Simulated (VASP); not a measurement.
Crystal: Al2P3.

```
Al P
1.0
     3.48775    0.00000    0.00000
     0.00000    3.48775    0.00000
     0.00000    0.00000    6.46305
Al P
2 3
Direct
  0.50000 0.00000 0.25601
  0.00000 0.50000 0.74399
  0.00000 0.00000 0.00000
  0.50000 0.00000 0.63162
  0.00000 0.50000 0.36838
```

The cell was built by a generator and needn't be a form met in nature.

```yaml
Program: VASP 6.6.1
Task: relaxation of cell and atoms
Functional: LDA
Potentials_or_basis: VASP PAW LDA potentials, release 64 (Al, P)
Cutoff: 600 eV
k_mesh: 8 × 8 × 4
Occupations: gaussian, width 0.05 eV
Spin: no spin polarisation
```

At the start: pressure 3.0 GPa; volume 15.72 Å³/atom.

Where does the relaxation end?

Over 13 steps the energy falls by 29.1 meV/atom and the volume is 16.10 Å³/atom (+2.4 %); space group P-4m2 (No. 115, to 0.05 Å).

Step by step:
| step | energy change (eV) | largest force (eV/Å) | pressure (GPa) | volume (Å³) |
| --- | --- | --- | --- | --- |
| 1 | 0.0000 | 0.3990 | 3.04 | 78.62 |
| 2 | -0.0290 | 0.2732 | -1.55 | 82.06 |
| 3 | -0.0314 | 0.2979 | -0.61 | 81.30 |
| 4 | -0.0461 | 0.2852 | -0.59 | 81.24 |
| 5 | -0.0845 | 0.2057 | -0.47 | 81.07 |
| 6 | -0.1238 | 0.2435 | -0.06 | 80.71 |
| 7 | -0.1425 | 0.1074 | 0.03 | 80.48 |
| 8 | -0.1448 | 0.0481 | 0.15 | 80.36 |
| 9 | -0.1448 | 0.0536 | 0.14 | 80.37 |
| 10 | -0.1453 | 0.0136 | -0.22 | 80.70 |
| 11 | -0.1454 | 0.0121 | -0.13 | 80.60 |
| 12 | -0.1453 | 0.0183 | 0.18 | 80.37 |
| 13 | -0.1454 | 0.0052 | 0.00 | 80.51 |

Final structure:
```
Al P
1.0
     3.52314    0.00000    0.00000
     0.00000    3.52314    0.00000
     0.00000    0.00000    6.48621
Al P
2 3
Cartesian
  1.7616 0.0000 1.8251
  0.0000 1.7616 4.6611
  0.0000 0.0000 0.0000
  1.7616 0.0000 4.3161
  0.0000 1.7616 2.1702
```

Timing: the LDA cell relaxation behind this (5 atoms in its input) took 3 min of wall time on one MPI rank of AMD EPYC 9R45 (Zen 5). Command: `mpirun -np 1 vasp_std > vasp.out`. The host was shared, so the time is rough.
